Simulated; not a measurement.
ZrOTe (Janus 1T monolayer), relaxed with r2SCAN in a PAW code. In-plane lattice: a = 3.570 Å, b = 3.570 Å, γ = 120.0°; thickness between the outer nuclei 2.72 Å. Zr is surrounded by 3 O at 2.18 Å and 3 Te at 2.88 Å; O is surrounded by 3 Zr at 2.18 Å; Te is surrounded by 3 Zr at 2.88 Å.

The axes x, y and z are those of this cell:
```
Zr O Te
1.0
     3.57045    0.00000    0.00000
    -1.78523    3.09210    0.00000
     0.00000    0.00000   30.32063
Zr O Te
1 1 1
Direct
  0.00000 0.00000 0.31110
  0.33333 0.66667 0.33451
  0.66667 0.33333 0.24487
```
Periodic in the plane only; c spans the vacuum.

Unstrained: HSE06 gives an indirect gap of 0.444 eV, from Γ to k = (0.245, 1/4, 0); the least direct gap is 0.936 eV at Γ. Meshes: HSE06 6×6×1. Strains are changes of length per length. After each strain the atoms were relaxed again with r2SCAN within the symmetry that the strain leaves, so tilts or polar shifts that break it weren't tested; points keep the names that they have in the unstrained zone. (Calculated; spin-unpolarised; the phase may be known or hypothetical.)

**Question.** Apply in-plane biaxial +1.0 %. How far does the gap move, against the unstrained cell?

**Answer.** HSE06: the gap goes from 0.444 to 0.582 eV (+0.138 eV); the edges go from Γ → (0.245, 1/4, 0) to Γ → Γ–K (0.77).

No spin-orbit coupling is included; it can move band edges with weight on the heavy atoms by tenths of an eV.

Where an edge lies off the special points, it is a point of the mesh or the k point where a search put PBE's edge or least direct gap, reused for the other functionals, whose own edges may lie a little apart.

Coordinates of k points refer to the reciprocal vectors of the primitive cell of the runs.

The meshes of the hybrids are coarse, so their gaps aren't converged to the digits shown.

For some runs the program warns that the potential is rough where the density is thin, which bears on empty states near the vacuum.

Time and hardware: of two timed runs behind this (HSE06 single point; inputs of 3 atoms), the shorter took 5 min of wall time and the longer 5.4 min, on 4 threads of Intel Xeon at 2.5 GHz (Skylake/Cascade Lake). Launch command: `dft run input.yaml --threads 4 --pin off --max-ram 5529MiB --backend cpu --events-out ev --progress --plain --runs-dir out`. The hosts were shared, and the program was a development build.
